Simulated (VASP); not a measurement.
A run of VASP 6.6.1 is set up as follows.

Contents of INCAR:

```
SYSTEM = TaAlO3
ALGO     = Fast           ! electronic algorithm
EDIFF    = 1E-5           ! SCF threshold, eV
EDIFFG   = -0.03          ! ionic threshold
ENCUT    = 520            ! plane-wave cutoff, eV
GGA      = PE             ! functional
IBRION   = 2              ! ionic algorithm
ISIF     = 3              ! what is computed and relaxed
ISMEAR   = 0              ! smearing method
ISYM     = 0            
KPAR     = 4            
LASPH    = .True.         ! aspherical terms in the spheres
LCHARG   = .False.        ! write CHGCAR
LREAL    = Auto         
LWAVE    = .False.        ! write WAVECAR
NELM     = 80             ! most SCF steps
NSW      = 110            ! ionic steps
PREC     = Normal         ! precision mode
SIGMA    = 0.15           ! smearing width, eV
```

File KPOINTS:

```
k-points
0
Gamma
  6 5 5
  0 0 0
```

Contents of POSCAR:

```
TaAlO3
1.0
    4.8228668700     -0.0074876100     -0.0455792100
    2.3815258000      4.3557726700      0.0264641300
    2.1228520700      1.3096163400      4.9884318000
Ta Al O
2 2 6
Direct
    0.2725077800      0.9394816500      0.4524121500
    0.6784835300      0.1547614200      0.5413020400
    0.1736882400      0.6816597600      0.0125185000
    0.8694875400      0.3746147500      0.9539959300
    0.7716242400      0.9899372700      0.1672339400
    0.0913010200      0.2603264400      0.2104229100
    0.4463756700      0.6104847900      0.2187987200
    0.3051334600      0.9809892100      0.8042176400
    0.9989376900      0.6954718600      0.7831894400
    0.5192101400      0.4783819700      0.7793598200
```

Potentials or basis: VASP PAW PBE potentials, release 64 (Ta_pv, Al, O).

Launch:

```sh
$ cat potpaw_PBE.64/Ta_pv/POTCAR potpaw_PBE.64/Al/POTCAR potpaw_PBE.64/O/POTCAR > POTCAR
$ mpirun -np 4 vasp_std > vasp.out
```

Q: What does it give for the space group after relaxing (to 0.05 Å)?

A: P-1 (No. 2).

Q: What does it give for the relaxed cell?

A: a = 4.799 Å, b = 4.961 Å, c = 5.558 Å, α = 67.34°, β = 67.10°, γ = 61.40°.

Q: Predict the band gap on the k mesh.

A: None (metal or under the smearing width).

Forces on the atoms (eV/Å):
```
Ta  -0.011  0.011  0.000
Ta   0.004 -0.004  0.018
Al  -0.003  0.003 -0.012
Al   0.004 -0.001 -0.008
O    0.004 -0.007 -0.003
O   -0.004 -0.006  0.001
O    0.011 -0.004  0.002
O   -0.009  0.002  0.000
O    0.005  0.008 -0.005
O    0.000 -0.003  0.007
```

The run has no spin-orbit coupling, so splittings on Ta are missing.

The PBE cell relaxation behind this (10 atoms in its input) took 20 min of wall time on 4 MPI ranks of Intel Xeon Platinum 8375C (Ice Lake). The host was shared with other jobs.
